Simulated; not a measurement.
The elements of this relaxed trial crystal are hidden behind letters.

```
lattice vectors (Å)
   2.4076   -2.6889    0.0000
   2.4076    2.6889    0.0000
  -2.3994    0.0000   10.3390
fractional positions
X 0.5067 0.6134 0.6952
X 0.3866 0.4933 0.3048
Z 0.9432 0.0568 0.5000
Z 0.1433 0.2396 0.8958
Z 0.7604 0.8567 0.1042
Q 0.2467 0.0721 0.6973
Q 0.7383 0.6772 0.8866
Q 0.3228 0.2617 0.1134
Q 0.9279 0.7533 0.3027
Q 0.5241 0.4759 0.5000
```

Method: DFT PBE, scalar-relativistic, plane waves, PAW. Cutoff 420 eV, Γ-centred 10×10×4 mesh (10-atom cell), Gaussian smearing of 0.10 eV, no spin polarisation.

```
Space group                                 : C2 (No. 5)
Conventional cell                           : a = 4.815 Å, b = 5.378 Å, c = 10.614 Å, β = 103.1°
Volume per atom                             : 13.39 Å³
Density                                     : 6.80 g/cm³
Energy over the elements                    : −1.07 eV/atom
Gap on the 10×10×4 mesh of the 10-atom cell : 0 eV (the bands overlap slightly)
```

Energies are uncorrected and count from the elements' standard states at the same level.

Problem. X is a d-block element of period 4, Z is a d-block element of period 5 and Q is a p-block element of period 2. Which elements are they?

Solution. X = Zn, Z = Cd, Q = O, so the formula is Zn2Cd3O5. Density times volume gives a mean mass of 6.80 × 13.39/1.6605 = 54.8 u per atom, and this set has 54.8 u. Among the elements that the hints allow, noble gases aside, only these give it. Zn is surrounded by 4 O at 1.99–2.08 Å; Cd on a site of symmetry 2 has 3 O at 2.20–2.25 Å and 2 O at 2.45 Å; O on a site of symmetry 1 has 2 Zn at 1.99–2.08 Å and 2 Cd at 2.20 Å; 3 more sites not described.

The zero gap may come from the functional, which often closes small gaps. This cell was reached by moving the atoms of another relaxed cell at random and relaxing again, last within the group found; it had no such test of its own.

Wall time of the runs with 10 atoms in the input, where recorded: PBE single point (3 runs), 8.4 to 36 s each; PBE cell relaxation (2 runs), 60 s to 5.2 min each. They ran on 4 threads of Intel Xeon at 2.5 GHz (Skylake/Cascade Lake). Launch command: `dft run input.yaml --threads 4 --pin off --max-ram 8192MiB --backend cpu --events-out ev --progress --plain --runs-dir out`. This isn't a like-for-like benchmark. The hosts were shared, and the program was a development build.
